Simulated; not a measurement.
# A sheet of GaPCl$_{2}$ under strain

A free-standing layer, 4 atoms in a cell of 3.932 × 3.932 Å at 120° (chair type), 4.96 Å between its outer nuclei, built from a prototype, its stability not tested in these runs. The program: PBE+D3(BJ), PAW, 420 eV, 9×9×1 mesh. It is strained by x per cent equally along both axes, atoms relaxed; y is the tensile stress along x per length. The small cell can't ripple, as a free sheet would under compression.

```
x (%) y (N/m)
 -4.0        ?
 -2.0    -1.38
  0.0     0.00
  2.0     1.14
  4.0     2.04
  7.0     3.04
```

Q: Fit y = c1 x + c2 x² to the other rows, give the stiffness, and predict the missing row.

A: Least squares on the rows shown. y = 0.6263 x − 0.02762 x². The stiffness C11 + C12 is 100 c1 = 63 N/m, and the parabola would peak at x = 11 %, far outside the rows, so that is no strength. At x = -4.0 the fit asked for gives -2.95 N/m. The run gave -3.04 N/m, so the fit is 0.09 N/m too high, 1.5 % of the span of the series, against an rms of 0.02 N/m on the fitted rows. The row lies outside the fitted range. With a term in x³ added, a fit to the same known rows predicts -3.03 N/m, so most of the miss is curvature that the known rows already hold.

Wall-clock times with 4 atoms in the input, where recorded: PBE+D3(BJ) cell relaxation, 32 s; PBE+D3(BJ) relaxation (5 runs), 28 to 46 s each. They ran on one thread (processor not recorded). The times give a sense of scale, and aren't a controlled comparison. The program was a development build.
